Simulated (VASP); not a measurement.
# MoS2 in VASP: settings compared, part 2 of 2

VASP 6.6.1.

## 3. Single point, r2SCAN, spin-orbit coupling, no magnetisation

File INCAR:

```
SYSTEM = MoS2
  PREC = Accurate
  ENCUT = 520
  EDIFF = 1E-6
  ISMEAR = -1
  SIGMA = 0.05
  LREAL = .FALSE.
  LASPH = .TRUE.
  NELM = 80
  ALGO = Normal
  ISIF = 2
  LWAVE = .FALSE.
  LCHARG = .FALSE.
  MAGMOM = 0 0 0 0 0 0 0 0 0
  LORBIT = 11
  LSORBIT = .TRUE.
  GGA_COMPAT = .FALSE.
  LMAXMIX = 4
  METAGGA = R2SCAN
  LMIXTAU = .TRUE.
  KPAR = 4
```

File KPOINTS:

```
Automatic mesh
0
G
  12 12 1
  0 0 0
```

File POSCAR:

```
MoS2                                    
1.0
    3.1916000000      0.0000000000      0.0000000000
   -1.5958000000      2.7366402760      0.0000000000
    0.0000000000      0.0000000000     20.0000000000
  Mo              S             
     1     2
Direct
     0.3329851152998535    0.6659702306997158    0.5000000000000000
     0.6668407757000747    0.3336815513001406    0.5777525060415746
     0.6668407757000747    0.3336815513001406    0.4222474939584254
```

Potentials or basis: VASP PAW PBE potentials, release 64 (Mo_sv, S).

On the command line:

```
cat potpaw_PBE.64/Mo_sv/POTCAR potpaw_PBE.64/S/POTCAR > POTCAR
mpirun -np 4 vasp_ncl > vasp.out
```

OUTCAR:

```text
SYSTEM = MoS2
   PREC = Accurate
   ENCUT = 520
   EDIFF = 1E-6
   ISMEAR = -1
   LREAL = .FALSE.
   LASPH = .TRUE.
   NELM = 80
   ISIF = 2
   LORBIT = 11
   LSORBIT = .TRUE.
   METAGGA = R2SCAN

 ion  position               nearest neighbor table
   1  0.333  0.666  0.500-   2 2.40   3 2.40   2 2.41   3 2.41   2 2.41   3 2.41
   2  0.667  0.334  0.578-   1 2.40   1 2.41   1 2.41
   3  0.667  0.334  0.422-   1 2.40   1 2.41   1 2.41

  Warning from LATTYP: Monoclinic adjustment (A1->A3, A2->A1, A3->A2)!
  LATTYP: Found a base centered orthorhombic cell.
 ALAT       =     3.1916000000
 B/A-ratio  =     1.7149017897
 C/A-ratio  =     6.2664494298

  Lattice vectors:

 A1 = (   1.5958000000,  -2.7366402760,   0.0000000000)
 A2 = (   1.5958000000,   2.7366402760,   0.0000000000)
 A3 = (   0.0000000000,   0.0000000000,  20.0000000000)

Analysis of symmetry for initial positions (statically):
=====================================================================
 Subroutine PRICEL returns:
 Original cell was already a primitive cell.

 Routine SETGRP: Setting up the symmetry group for a
 base centered orthorhombic supercell.

 Subroutine GETGRP returns: Found  4 space group operations
 (whereof  4 operations were pure point group operations)
 out of a pool of  8 trial point group operations.

The static configuration has the point symmetry C_2v.

Analysis of symmetry for dynamics (positions and initial velocities):
=====================================================================
 Subroutine PRICEL returns:
 Original cell was already a primitive cell.

 Routine SETGRP: Setting up the symmetry group for a
 base centered orthorhombic supercell.

 Subroutine GETGRP returns: Found  4 space group operations
 (whereof  4 operations were pure point group operations)
 out of a pool of  8 trial point group operations.

The dynamic configuration has the point symmetry C_2v.

Analysis of structural, dynamic, and magnetic symmetry:
=====================================================================
 Subroutine PRICEL returns:
 Original cell was already a primitive cell.

 Routine SETGRP: Setting up the symmetry group for a
 base centered orthorhombic supercell.

 Subroutine GETGRP returns: Found  4 space group operations
 (whereof  4 operations were pure point group operations)
 out of a pool of  8 trial point group operations.

The overall configuration has the point symmetry C_2v.

 Subroutine INISYM returns: Found  4 space group operations
 (whereof  4 operations are pure point group operations),
 and found     1 'primitive' translations

----------------------------------------------------------------------------------------

                                     Primitive cell

  volume of cell :     174.6852

  direct lattice vectors                    reciprocal lattice vectors
     3.191600000  0.000000000  0.000000000     0.313322471  0.182705781  0.000000000
    -1.595800000  2.736640276  0.000000000     0.000000000  0.365411563  0.000000000
[... 133 lines left out ...]
  ext. energy  EPLUGINS =         0.00000000
  ---------------------------------------------------
  free energy    TOTEN  =       -45.09387984 eV

  energy without entropy =      -45.09387984  energy(sigma->0) =      -45.09387984

 E-fermi :  -1.2763     XC(G=0):  -3.8596

 val. band max:       -2.1468377914   @ k =   0.3333   0.3333   0.0000
 cond. band min:      -0.4252254445   @ k =   0.3333   0.3333   0.0000
 fundamental gap:      1.7216123469
 Fermi energy:        -1.2763138448

 k-point     1 :       0.0000    0.0000    0.0000
  band No.  band energies     occupation
      1     -64.9994      1.00000
      2     -64.9994      1.00000
      3     -39.9099      1.00000
      4     -39.9099      1.00000
      5     -37.5533      1.00000
      6     -37.5533      1.00000
[... 877 lines left out ...]
     33       2.3088      0.00000
     34       2.3227      0.00000

 [... further k-points ...]

------------------------ aborting loop because EDIFF is reached ----------------------------------------

  FORCE on cell =-STRESS in cart. coord.  units (eV):
  Direction    XX          YY          ZZ          XY          YZ          ZX
  --------------------------------------------------------------------------------------
  -------------------------------------------------------------------------------------
  Total       -0.0065741      0.5662788     -0.0016508      0.0000000      0.0000000      0.0000000
  in kB       -0.0602963      5.1937942     -0.0151408      0.0000000      0.0000000      0.0000000
  external PRESSURE =       1.7061190 kB  Pullay stress =       0.0000000 kB

 VOLUME and BASIS-vectors are now :
 -----------------------------------------------------------------------------
  energy-cutoff  :      520.00
  volume of cell :      174.69
      direct lattice vectors                 reciprocal lattice vectors
     3.191600000  0.000000000  0.000000000     0.313322471  0.182705781  0.000000000
    -1.595800000  2.736640276  0.000000000     0.000000000  0.365411563  0.000000000
     0.000000000  0.000000000 20.000000000     0.000000000  0.000000000  0.050000000

 POSITION                                       TOTAL-FORCE (eV/Angst)
 -----------------------------------------------------------------------------------
     -0.00000      1.82252     10.00000         0.000000     -0.000459      0.000000
      1.59580      0.91317     11.55505        -0.000000      0.000229      0.003401
      1.59580      0.91317      8.44495        -0.000000      0.000229     -0.003401
 -----------------------------------------------------------------------------------
    total drift:                                0.000001     -0.000086     -0.000000

  FREE ENERGIE OF THE ION-ELECTRON SYSTEM (eV)
  ---------------------------------------------------
  free  energy   TOTEN  =       -45.0938798388 eV

  energy  without entropy=      -45.0938798367  energy(sigma->0) =      -45.09387984

 Spin-Orbit-Coupling matrix elements

 Ion:    1  E_soc:     -0.1851625
 l=   1
     0.0000000    -0.0283788    -0.0284092
    -0.0283788     0.0000000    -0.0283753
    -0.0284092    -0.0283753     0.0000000
 l=   2
     0.0000000    -0.0004638     0.0000000    -0.0004615    -0.0021053
    -0.0004638     0.0000000    -0.0015389    -0.0003877    -0.0004641
     0.0000000    -0.0015389     0.0000000    -0.0015356     0.0000000
    -0.0004615    -0.0003877    -0.0015356     0.0000000    -0.0004611
    -0.0021053    -0.0004641     0.0000000    -0.0004611     0.0000000
 l=   3
     0.0000000     0.0000000     0.0000000     0.0000000     0.0000000     0.0000000     0.0000000
     0.0000000     0.0000000     0.0000000     0.0000000     0.0000000     0.0000000     0.0000000
     0.0000000     0.0000000     0.0000000     0.0000000     0.0000000     0.0000000     0.0000000
     0.0000000     0.0000000     0.0000000     0.0000000     0.0000000     0.0000000     0.0000000
[... 29 lines left out ...]
 l=   2
     0.0000000     0.0000000     0.0000000     0.0000000     0.0000000
     0.0000000     0.0000000     0.0000000     0.0000000     0.0000000
     0.0000000     0.0000000     0.0000000     0.0000000     0.0000000
     0.0000000     0.0000000     0.0000000     0.0000000     0.0000000
     0.0000000     0.0000000     0.0000000     0.0000000     0.0000000
 l=   3
     0.0000000     0.0000000     0.0000000     0.0000000     0.0000000     0.0000000     0.0000000
     0.0000000     0.0000000     0.0000000     0.0000000     0.0000000     0.0000000     0.0000000
     0.0000000     0.0000000     0.0000000     0.0000000     0.0000000     0.0000000     0.0000000
     0.0000000     0.0000000     0.0000000     0.0000000     0.0000000     0.0000000     0.0000000
     0.0000000     0.0000000     0.0000000     0.0000000     0.0000000     0.0000000     0.0000000
     0.0000000     0.0000000     0.0000000     0.0000000     0.0000000     0.0000000     0.0000000
     0.0000000     0.0000000     0.0000000     0.0000000     0.0000000     0.0000000     0.0000000

 total charge

# of ion       s       p       d       tot
------------------------------------------
    1        2.284   6.224   3.909  12.418
    2        1.354   2.369   0.000   3.724
    3        1.354   2.369   0.000   3.724
--------------------------------------------------
tot          4.993  10.963   3.909  19.865

 magnetization (x)

# of ion       s       p       d       tot
------------------------------------------
    1        0.000   0.000   0.000   0.000
    2       -0.000  -0.000   0.000  -0.000
    3        0.000   0.000   0.000   0.000
--------------------------------------------------
tot          0.000   0.000   0.000   0.000

 magnetization (y)

# of ion       s       p       d       tot
------------------------------------------
    1        0.000   0.000   0.000   0.000
    2        0.000   0.000   0.000   0.000
    3        0.000   0.000   0.000   0.000
--------------------------------------------------
tot          0.000   0.000   0.000   0.000

 magnetization (z)

# of ion       s       p       d       tot
------------------------------------------
    1        0.000   0.000   0.000   0.000
    2        0.000   0.000   0.000   0.000
    3        0.000   0.000   0.000   0.000
--------------------------------------------------
tot          0.000   0.000   0.000   0.000
```

Run time: 63 min. Hardware: 4 MPI ranks of Intel Xeon Platinum 8488C (Sapphire Rapids), shared host; peak memory 1.3 GiB.

Results:

```yaml
Free_energy: -45.0939 eV
Largest_force: 0.003 eV/Å
Valence_electrons_inside_the_program's_atomic_spheres: Mo 12.42; S 3.72
```

Forces on the atoms (eV/Å):
```
Mo   0.000  0.000  0.000
S    0.000  0.000  0.003
S    0.000  0.000 -0.003
```

Caveat: the PAW data sets were made with another functional, which shifts forces and pressure a little.

## 4. Relaxation of the atoms, PBE

File INCAR:

```
SYSTEM = MoS2
PREC = Accurate
ENCUT = 520
EDIFF = 1E-7
ISMEAR = -1
SIGMA = 0.05
LREAL = .False.
LASPH = .True.
NELM = 80
ALGO = Normal
ISIF = 2
LWAVE = .False.
LCHARG = .False.
GGA = PE
IBRION = 2
NSW = 60
EDIFFG = -0.005
KPAR = 4
```

File KPOINTS:

```
Automatic mesh
0
Gamma
  12 12 1
  0 0 0
```

File POSCAR:

```
MoS2
1.0
    3.1916000000      0.0000000000      0.0000000000
   -1.5958000000      2.7366402760      0.0000000000
    0.0000000000      0.0000000000     20.0000000000
Mo S
1 2
Direct
    0.3333333333      0.6666666667      0.5000000000
    0.6666666667      0.3333333333      0.5782500000
    0.6666666667      0.3333333333      0.4217500000
```

On the command line:

```
cat potpaw_PBE.64/Mo_sv/POTCAR potpaw_PBE.64/S/POTCAR > POTCAR
mpirun -np 4 vasp_std > vasp.out
```

Wall time 49 s (4 MPI ranks of AMD EPYC 9R45 (Zen 5), shared host); peak memory 0.34 GiB.

The run converged. Its results:

```yaml
Free_energy: -21.8507 eV
Energy_gained_by_relaxing: 0.0 meV/atom
Ionic_steps: 3
Band_gap_on_the_k_mesh: 1.71 eV, direct
```

Final structure:
```
CELL_PARAMETERS angstrom
3.19160 0.00000 0.00000
-1.59580 2.73664 0.00000
0.00000 0.00000 20.00000
ATOMIC_POSITIONS crystal
Mo 0.33296 0.66591 0.50000
S 0.66685 0.33371 0.57825
S 0.66685 0.33371 0.42175
```

Levels at points of the mesh, in eV from the valence-band top:
| k point | band 9 | band 10 | band 11 | band 12 | band 13 | band 14 | band 15 | band 16 | band 17 |
| --- | --- | --- | --- | --- | --- | --- | --- | --- | --- |
| (0.00, 0.00, 0.00) | -2.53 | -1.79 | -1.50 | -1.44 | -0.02 | 2.76 | 2.82 | 2.98 | 3.07 |
| (0.50, 0.00, 0.00) | -4.07 | -3.10 | -1.90 | -0.91 | -0.64 | 2.28 | 2.79 | 3.91 | 4.34 |
| (0.00, 0.50, 0.00) | -4.06 | -3.21 | -1.87 | -1.01 | -0.59 | 2.29 | 2.80 | 3.88 | 4.30 |

## 5. Single point, PBE, spin-orbit coupling, no magnetisation

Edit INCAR of step 4 so:

```diff
@@ -13,6 +13,8 @@
 LCHARG = .False.
+MAGMOM = 0 0 0 0 0 0 0 0 0
+LORBIT = 11
+LSORBIT = .True.
+GGA_COMPAT = .False.
+LMAXMIX = 4
 GGA = PE
-IBRION = 2
-NSW = 60
-EDIFFG = -0.005
 KPAR = 4
```

File KPOINTS:

```
regular mesh
0
Gamma
  12 12 1
  0 0 0
```

File POSCAR:

```
MoS2                                    
1.0
    3.1916000000      0.0000000000      0.0000000000
   -1.5958000000      2.7366402760      0.0000000000
    0.0000000000      0.0000000000     20.0000000000
  Mo              S             
     1     2
Direct
     0.3329567366656592    0.6659134734313272    0.5000000000000000
     0.6668549650171719    0.3337099299343349    0.5782505479747534
     0.6668549650171719    0.3337099299343349    0.4217494520252466
```

On the command line:

```
cat potpaw_PBE.64/Mo_sv/POTCAR potpaw_PBE.64/S/POTCAR > POTCAR
mpirun -np 4 vasp_ncl > vasp.out
```

It took 4.7 min on 4 MPI ranks of AMD EPYC 9R45 (Zen 5), shared host; peak memory 1.1 GiB.

It converged, with:

| Quantity | Value |
| --- | --- |
| Free energy | -21.9491 eV |
| Valence electrons inside the program's atomic spheres | Mo 12.44; S 3.70 |

## 6. Overview

| task | level | spin | cell | gap on the mesh (eV) |
| --- | --- | --- | --- | --- |
| relaxation of the atoms | r2SCAN | off | atoms relaxed | 1.75 |
| single point | r2SCAN | SOC, no magnetisation | as given | - |
| relaxation of the atoms | PBE | off | atoms relaxed | 1.71 |
| single point | PBE | SOC, no magnetisation | as given | - |

Alike in all rows: potentials or basis VASP PAW PBE potentials, release 64 (Mo_sv, S); k mesh 12 × 12 × 1; cutoff (eV) 520; smearing fermi-dirac 0.05 eV.

Caveats: the PAW data sets were made with another functional, which shifts forces and pressure a little (some runs).

Absolute energies hang on the potentials; compare differences alone.
